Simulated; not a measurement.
GaF:

```
CELL_PARAMETERS angstrom
0.00000 2.57696 2.57696
2.57696 0.00000 2.57696
2.57696 2.57696 0.00000
ATOMIC_POSITIONS crystal
Ga 0.25000 0.25000 0.25000
F 0.00000 0.00000 0.00000
```

The cell was built by a generator and needn't be a form met in nature.

| Property | Result |
| --- | --- |
| Program | unnamed code |
| Task | relaxation of cell and atoms |
| Functional | RPBE |
| Dispersion | D3(BJ) |
| Potentials or basis | built-in PAW |
| Cutoff | 420 eV (not typed: the program's choice for these potentials) |
| k mesh | 9 × 9 × 9 |
| Occupations | fermi-dirac, width 0.05 eV |
| Spin | no spin polarisation |

At the start: volume 17.11 Å³/atom.

Task: Where does the relaxation end?

Result: It ends after 16 steps and the volume is 24.31 Å³/atom (+42.1 %); space group F-43m (No. 216, to 0.05 Å).

The path:
| step | energy change (eV) | largest force (eV/Å) | volume (Å³) |
| --- | --- | --- | --- |
| 1 | 0.0000 | 0.0000 | 34.23 |
| 2 | -0.1752 | 0.0000 | 37.89 |
| 3 | -0.4238 | 0.0000 | 43.50 |
| 4 | -0.4262 | 0.0000 | 43.15 |
| 5 | -0.4331 | 0.0000 | 42.37 |
| 6 | -0.4352 | 0.0000 | 41.59 |
| 7 | -0.4356 | 0.0000 | 41.89 |
| 8 | -0.4858 | 0.0000 | 41.89 |
| 9 | -0.5377 | 0.0000 | 45.08 |
| 10 | -0.6529 | 0.0000 | 49.46 |
| 11 | -0.6662 | 0.0000 | 48.03 |
| 12 | -0.6666 | 0.0000 | 48.64 |
| 13 | -0.6675 | 0.0000 | 48.49 |
| 14 | -0.6935 | 0.0000 | 48.49 |
| 15 | -0.6936 | 0.0000 | 48.62 |
| 16 | -0.6937 | 0.0000 | 48.62 |

Final structure:
```xyz
2
Lattice="0.0000 2.8969 2.8969 2.8969 0.0000 2.8969 2.8969 2.8969 0.0000" Properties=species:S:1:pos:R:3 pbc="T T T"
Ga    1.4484    1.4484    1.4484
F     0.0000    0.0000    0.0000
```

Caveat: the volume moved by over 15 %; the plane-wave basis is chosen anew once the cell has moved, so the energies of steps on either side of that aren't comparable; the PAW data sets come from PBE, with cores solved anew for the run's functional, which leaves a small shift of forces and pressure.

Timing: a run of the RPBE+D3(BJ) cell relaxation behind this (2 atoms in its input) took 22 s on 2 threads of Arm Neoverse V2, with a peak memory of 0.32 GiB. Launch command: `dft run input.yaml --threads 2 --pin off --max-ram 5632MiB --backend cpu --events-out ev --progress --plain --runs-dir out`. The host was shared with other jobs. The program was a development build.
